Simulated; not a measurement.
# Cu2SnS3, relaxed

Aim: in Cu2SnS3, a structure type of another compound, with these elements put in, relax cell and atoms, then read levels, charges and fields where it ends.

Computed, not measured: unnamed code, DFT, r2SCAN, no spin polarisation, plane waves, PAW.

**1. The cell**

It takes space group Cc (No. 9, monoclinic). Conventional cell: a = 6.685 Å, b = 11.562 Å, c = 6.664 Å, α = 90.00°, β = 109.19°, γ = 90.00°. S (site symmetry 1) is surrounded by 3 Cu at 2.33 Å and 1 Sn at 2.41 Å. Sn (site symmetry 1) is surrounded by 4 S at 2.41 to 2.49 Å. S (site symmetry 1) is surrounded by 3 Cu at 2.25 to 2.33 Å and 1 Sn at 2.46 Å. Cu (site symmetry 1) has 4 S at 2.25 to 2.34 Å as nearest neighbours. Cu (site symmetry 1) is surrounded by 4 S at 2.30 to 2.34 Å. Around S (site symmetry 1) lie 2 Cu at 2.34 Å and 2 Sn at 2.47 to 2.49 Å.

The coordinates stand in the input below.

The first density is read from a saved solution for the starting cell.

**2. Relaxing**

input.yaml

```yaml
crystal:
  lattice:
    - [3.342591, 5.780951, 0.0]
    - [3.342591, -5.780951, 0.0]
    - [2.190585, 0.0, -6.294051]
  atoms:
    - { symbol: S, position: [0.762, 0.244, 0.014] }
    - { symbol: S, position: [0.244, 0.762, 0.514] }
    - { symbol: Sn, position: [0.454, 0.272, 0.893] }
    - { symbol: Sn, position: [0.272, 0.454, 0.393] }
    - { symbol: S, position: [0.052, 0.896, 0.015] }
    - { symbol: S, position: [0.896, 0.052, 0.515] }
    - { symbol: Cu, position: [0.788, 0.952, 0.884] }
    - { symbol: Cu, position: [0.952, 0.788, 0.384] }
    - { symbol: Cu, position: [0.628, 0.114, 0.384] }
    - { symbol: Cu, position: [0.114, 0.628, 0.884] }
    - { symbol: S, position: [0.409, 0.591, 0.0] }
    - { symbol: S, position: [0.591, 0.409, 0.5] }
  symmetry: { tolerance: 0.0003 }
kpoints:
  mp_grid: { grid: [3, 3, 3], shift: [0, 0, 0] }
magnetization:
  spin_polarized: false
scf:
  occupations: { method: methfessel_paxton, width: 0.0825 }
  lower_state_search: "off"
hamiltonian:
  pseudopotentials: { kind: paw }
  xc: r2scan
basis:
  ecutwfc: 500
  fft_grid_basis: typed
relax:
  max_steps: 40
  cell: { p_target: 0.0 }
  f_tol: 0.03
output:
  forces: true
  stress: true
  eigenvalues: true
  populations: true
  elf: true
  write_potential: true
  volumetric_format: npy
  dos:
    e_range: [-12, 8]
    de: 0.05
    projected: { site_lists: { Cu: [Cu], S: [S], Sn: [Sn] } }
  bader: false
checkpoint:
  read: saved_state
```

The run is started by

```sh
$ dft run input.yaml --threads 2 --pin off --max-ram 3584MiB --backend cpu --events-out ev --progress --plain --runs-dir out
```

Output (excerpt; [...] marks lines left out):

```text
Warning: RAYON_NUM_THREADS=2 ignored (pool sized by the plan → 2); use --threads N
[...]
Pseudopotentials: kind: paw
Pseudopotential: S, paw, valence charge 6, recommended cutoff 500 eV (meta_gga), S.paw
Pseudopotential: Sn, paw, valence charge 14, recommended cutoff 500 eV (meta_gga), Sn.paw
Pseudopotential: Cu, paw, valence charge 19, recommended cutoff 500 eV (meta_gga), Cu.paw
Functional definition: r2SCAN
[...]
Crystal: 12 atoms, lattice volume = 243.244 Å³
Basis set: ecut = 500 eV, 6161 PW (Γ), exchange–correlation on 200×200×200 points (64 copies of the dense FFT grid, shifted against one another)
Bands: 84, of which v1, the nominal top of the filled ones, is band 70 counted from 1 (69 counted from 0)
Symmetry: 2 space group operations
Space group: Cc (ITA 9), of the structure as read, at distance tolerance 1.9e-3 Å
k-points: 10 of 27 (time reversal used)
[...]
SCF iter   1: F=—  HF=-44042.064678 eV  |F-HF|=—  |Δ(HF+E_count)|=         —  Δρ=1.15e-3  dr2=1.54e-3  dr2_τ=3.51e-4  ethr=1.13e-6  ⟨swp⟩=3.1  Hψ=5554  notcnv=0
[...]
relax step   1: F+E_penalty+E_count = -44042.06848697 eV  Δ(F+E_penalty+E_count) = +0.000e0 eV  max|allowed force component| = 4.974e-1 eV/Å  Δτ_max = 0.0000 Å  P = -0.778 GPa  Ω = 243.244 Å³  (8 SCF iters, dr2 threshold 1.00e-7 eV, accepted)
[...]
relax step   2: F+E_penalty+E_count = -44042.14541930 eV  Δ(F+E_penalty+E_count) = -7.693e-2 eV  max|allowed force component| = 1.616e-1 eV/Å  Δτ_max = 0.0454 Å  P = -0.429 GPa  Ω = 241.804 Å³  energy of the carried Pulay correction = +3.600e-4 eV  (9 SCF iters, dr2 threshold 1.20e-6 eV, accepted)
[...]
relax step   3: F+E_penalty+E_count = -44042.15956484 eV  Δ(F+E_penalty+E_count) = -1.415e-2 eV  max|allowed force component| = 6.607e-2 eV/Å  Δτ_max = 0.0292 Å  P = +0.003 GPa  Ω = 240.130 Å³  energy of the carried Pulay correction = +7.811e-4 eV  (8 SCF iters, dr2 threshold 1.20e-6 eV, accepted)
[...]
SCF iter   8: F=-44042.162930 eV  HF=-44042.162930 eV  |F-HF|=1.08e-8  |Δ(HF+E_count)|=   1.93e-7  S|Δr|=    0.00e0  Δρ=4.83e-6  dr2=5.18e-8  dr2_τ=5.22e-10  ethr=1.95e-10  ⟨swp⟩=10.4  Hψ=5714  notcnv=0
[...]
```

**3. The log goes on**

The log, continued (excerpt; [...] marks lines left out):

```text
relax step   4: F+E_penalty+E_count = -44042.16292958 eV  Δ(F+E_penalty+E_count) = -3.365e-3 eV  max|allowed force component| = 7.096e-3 eV/Å  Δτ_max = 0.0211 Å  P = +0.004 GPa  Ω = 239.968 Å³  energy of the carried Pulay correction = +8.221e-4 eV  (8 SCF iters, dr2 threshold 2.73e-7 eV, accepted)
[...]
relax step   5: F+E_penalty+E_count = -44042.16209280 eV  Δ(F+E_penalty+E_count) = +8.368e-4 eV  max|allowed force component| = 7.118e-3 eV/Å  Δτ_max = 0.0000 Å  P = +0.002 GPa  Ω = 239.968 Å³  stress off target by 2.61e-2 GPa  SCF on the basis re-selected at this cell (its energy is not [...]
SCF converged after 7 iterations
Stability not checked: this state was not tested for a lower state beside it, because cold or Methfessel-Paxton smearing, or corrected tetrahedra, fill the levels in a way that the test cannot read (fill_not_monotonic; see scf.lower_state_search)
[...]
    - { symbol: S, position: [0.8870996012534595, 0.05624612719576841, 0.5167345654828625] }
    - { symbol: Cu, position: [0.7954596952934108, 0.9584070766684862, 0.8813372498232012] }
    - { symbol: Cu, position: [0.9584070766684862, 0.7954596952934109, 0.3813372498232015] }
    - { symbol: Cu, position: [0.6199246840816747, 0.11489539213205119, 0.3804632838443891] }
    - { symbol: Cu, position: [0.11489539213205113, 0.6199246840816747, 0.8804632838443891] }
    - { symbol: S, position: [0.4157702462013922, 0.5968874788150315, -0.0024133705677811287] }
    - { symbol: S, position: [0.5968874788150313, 0.41577024620139214, 0.49758662943221893] }
--- Löwdin populations: 12 sites ---
  site symbol       q [e]
     0      S      6.5774
     1      S      6.5774
     2     Sn     13.1949
     3     Sn     13.1949
     4      S      6.5753
     5      S      6.5753
     6     Cu     18.3696
     7     Cu     18.3696
     8     Cu     18.3690
     9     Cu     18.3690
    10      S      6.4399
    11      S      6.4399
  spilling = 0.006770 (of n_electrons = 140.000000)
```

Wall time 3 min (2 threads of Arm Neoverse V1, shared host); peak memory 1.1 GiB.

Relaxation path:

```tsv
step	energy from step 1 (eV/cell)	largest force component (eV/Å)	pressure (GPa)	volume (Å³)
1	0.0000	0.4974	-0.78	243.24
2	-0.0769	0.1616	-0.43	241.80
3	-0.0911	0.0661	0.00	240.13
4	-0.0944	0.0071	0.00	239.97
5	-0.0936	0.0071	0.00	239.97
```

Step 1 is the start. Step 5 repeats the geometry before on a plane-wave basis chosen anew for that cell, so the energy can jump there without any move; the table keeps such jumps.

| input's cell | before | after | change |
| --- | --- | --- | --- |
| a (Å) | 6.678 | 6.640 | -0.6 % |
| b (Å) | 6.678 | 6.640 | -0.6 % |
| c (Å) | 6.664 | 6.668 | +0.1 % |
| α (°) | 80.53 | 80.31 | -0.22° |
| β (°) | 80.53 | 80.31 | -0.22° |
| volume (Å³/atom) | 20.27 | 20.00 | -1.3 % |

The largest move, 0.08 Å, apart from the change of the cell, is shared by several atoms, S5 among them.

**4. Density of states**

States per cell by energy window, from dos.tsv and pdos.tsv (tetrahedra; eV from the Fermi level):

```tsv
from	to	total	Cu d	S p	Sn p
-9.0	-8.0	3.95	0.10	1.68	0.06
-8.0	-7.0	0.05	0.00	0.02	0.00
-7.0	-6.0	3.21	0.15	2.12	0.49
-6.0	-5.0	8.34	0.80	5.76	0.85
-5.0	-4.0	20.05	5.52	13.11	0.83
-4.0	-3.0	0.38	0.13	0.24	0.01
-3.0	-2.0	17.00	16.10	0.34	0.18
-2.0	-1.0	15.83	12.13	2.53	0.27
-1.0	0.0	7.15	3.96	2.66	0.14
0.0	1.0	1.68	0.16	0.83	0.06
1.0	2.0	2.33	0.17	1.18	0.07
2.0	3.0	4.54	0.14	0.80	2.35
3.0	4.0	4.87	0.09	0.86	2.35
```

On the mesh the valence top lies at -0.04 eV and the conduction bottom at 0.06 eV on this scale.

**5. Charges**

Gathered by element (positive charge: electrons given up): Löwdin charges also hold the electrons that the projection spills.

```tsv
element	atoms	Löwdin charge (e)
S	6	-0.58 to -0.44
Sn	2	+0.80
Cu	4	+0.63
```

Löwdin charges rest on a small set of atomic orbitals that misses 0.7 % of the electrons, so they need not add up to the cell's charge and can differ from Bader's even in sign.

**6. Fields in real space**

Maps in the plane spanned by a and b at height 0.517 along c (axes of the input's cell), one cell: a runs left to right (20 points from zero), b bottom to top (20 points), 120° apart. Inside the augmentation spheres the fields are the smooth ones.

Valence density. Ten steps from '0' (0.03 e/Å³) to '9' (1.46 e/Å³), finer at the low end (step k begins (100^(k/10) - 1)/99 of the way up):
```
64334567766555789998
54456888865444678876
65678999864323466666
66799689753112345677
67897398642001345787
67898997531012346776
57899986421234556665
56788765433456776544
45677766545688876433
24567886567899986321
24579987679978975200
24689986789759864101
45789866789899752112
56777655789997532234
77765445678876433456
88754323566665545788
98642112445666567899
97531002346787679978
86420013457876789739
75311345566766789899
```

ELF. Ten even steps from '0' (0.00) to '9' (0.89):
```
62113678631114898999
11158899962114789984
11489779973102567421
12896039962001232111
15990048841000011121
28972488620000111111
48988986310124421111
47888863212478863111
35676432236899996211
13433332368988997200
02233332589513886100
12233333798005973000
23333324897369851001
54333235899999620124
87532225789984211467
98742113677421125888
88731001232111149977
88620000111121289602
98410001111211598005
96200134311112896269
```

Atoms within 0.2 Å of the plane, in fractions of a and b: S at (0.24, 0.76), S at (0.89, 0.06), S at (0.60, 0.42).

Along short contacts, where the density is least:

```tsv
contact	length (Å)	minimum at (fraction)	density (e/Å³)	ELF
S5–Cu10	2.289	0.55	0.510	0.22
S1–Sn3	2.409	0.53	0.582	0.49
```

**7. Results**

| quantity | value |
| --- | --- |
| moves | 3 |
| energy gained | 7.9 meV/atom |
| largest move | 0.08 Å (S) |
| space group (0.01 Å), before / after | Cc / Cc |
| cell | a = 6.640 Å, b = 6.640 Å, c = 6.668 Å, α = 80.31°, β = 80.31°, γ = 119.93° |
| volume | 20.00 Å³/atom (-1.3 %) |
| pressure at the end | 0.00 GPa |
| formation energy (elements from separate runs) | -0.42 eV/atom |
| gap (mesh) | 0.10 eV, direct |

The volume shrank by 1.3 %, and the largest move of an atom is 0.08 Å apart from the change of the cell; the energy fell by 7.9 meV per atom. There is a gap of 0.10 eV, direct at the points sampled; within 0.7 eV of the edges the states project mainly on Cu d (52 %) and S p (40 %) below and S p (48 %), Sn s (24 %) and Cu d (14 %) above. Gaps from semilocal functionals tend to lie below the measured ones. Against the elements' reference phases (alpha-S8 (Fddd), alpha-Sn (diamond), Cu fcc; separate runs with the same functional) the formation energy is -0.42 eV per atom, so it holds against falling apart into elements.

Keep in mind: a band edge lies within two smearing widths of the Fermi level; the gap is not wide against the smearing.
